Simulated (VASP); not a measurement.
VASP inputs for CsCl (strained zincblende)

INCAR

```
GGA = PE
LREAL = .FALSE.
ISIF = 2
LWAVE = .FALSE.
LASPH = .TRUE.
SIGMA = 0.02
ISMEAR = -1
NBANDS = 15
ENCUT = 520
NSW = 0
LCHARG = .TRUE.
IBRION = -1
EDIFF = 1E-7
NELM = 120
PREC = Accurate
LELF = .TRUE.
```

KPOINTS

```
KPOINTS created by Atomic Simulation Environment
0
Gamma
6 6 6
0 0 0
```

KPOINTS_OPT

```
special points
7
Reciprocal
0.0000000000 0.0000000000 0.0000000000 1
-0.5000000000 -0.5000000000 0.0000000000 1
-0.3750000000 -0.3750000000 0.2500000000 1
-0.3750000000 0.0000000000 0.3750000000 1
0.0000000000 0.0000000000 0.5000000000 1
-0.5000000000 -0.2500000000 0.2500000000 1
0.2500000000 -0.2500000000 -0.5000000000 1
```

POSCAR

```
Cs Cl
 1.0000000000000000
     0.0000000000000000    3.9056403016000001    3.8665838986000001
     3.9056403016000001    0.0000000000000000    3.8665838986000001
     3.9056403016000001    3.9056403016000001    0.0000000000000000
 Cs  Cl
   1   1
Cartesian
  0.0000000000000000  0.0000000000000000  0.0000000000000000
  1.9528201508000005  1.9528201508000005  1.9332919493000005
```

VASP ran with the recommended PBE PAW datasets (16 valence electrons in the cell).

Problem. Estimate the main results of this run.

Solution. gap between bands v and c 4.34 eV; least direct gap 4.58 eV; pressure 0.1 GPa.

Band v is the last that the valence electrons fill when counted band by band, and c is the next. Levels in eV from the top of v:

```tsv
point	v−1	v	c	c+1
Γ	-0.24	-0.24	4.34	7.70
X	0.00	0.00	6.00	6.28
K	-0.05	-0.04	5.97	6.44
L	-0.14	-0.14	6.09	6.82
W	-0.10	0.00	6.00	6.33
```

The PBE single point behind this (2 atoms in its input) needed 55 s of wall time on one MPI rank of Intel Xeon Platinum 8488C. Command: `mpirun -np 1 vasp_std`. The host was shared, so the time is rough.
